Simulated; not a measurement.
**What DFT gives for BeGa7P8**

```
Be Ga P
1.0
     0.00000    5.50022    5.50022
     5.50022    0.00000    5.50022
     5.50022    5.50022    0.00000
Be Ga P
1 7 8
Direct
  0.00000 0.00000 0.00000
  0.00000 0.00000 0.50000
  0.00000 0.50000 0.00000
  0.00000 0.50000 0.50000
  0.50000 0.00000 0.00000
  0.50000 0.00000 0.50000
  0.50000 0.50000 0.00000
  0.50000 0.50000 0.50000
  0.12488 0.12488 0.12488
  0.12488 0.12488 0.62536
  0.12488 0.62536 0.12488
  0.12500 0.62500 0.62500
  0.62536 0.12488 0.12488
  0.62500 0.12500 0.62500
  0.62500 0.62500 0.12500
  0.62500 0.62500 0.62500
```

Level: PBE, collinear spin; 420 eV; 4×4×4 Γ-centred mesh; gaussian occupations (width 0.0456 eV); the program, fixed geometry.

The state carries no moments; the state need not be the lowest.

Is it stable against the elements?

-0.35 eV an atom against the elements' usual phases (free molecules for gases, crystals otherwise, with no correction for O₂ or N₂), so it is bound against them; other compounds may still compete. Relaxing would lower it.

What happens at the Fermi level?

It is a metal, with about 4.3 states/eV a cell as the mean within 0.25 eV of the Fermi level, mostly P p (85 %).

Is the cell too large or too small?

The pressure is -1.9 GPa (compression positive), so with the atoms held at these fractions the cell would first shrink; the forces are large, so a full relaxation may end otherwise.

Where is the largest force?

The largest is on P13 (and as large on other atoms): 1.19 eV/Å, components (-0.69, 0.69, 0.69). It makes 0° with the line to a nearest neighbour, Be1 at 2.38 Å, pointing towards it.

How is the charge shared?

Bader charges in e: Be +1.48, Ga +0.83, P -1.01 to -0.80. In the mean Be gives up most and P takes most.

Origin: a cell with a point defect, so it need not be a known compound.

Time and hardware: the run behind this (16 atoms in its input) took 2.3 min on 2 threads (processor not recorded). The program was a development build.
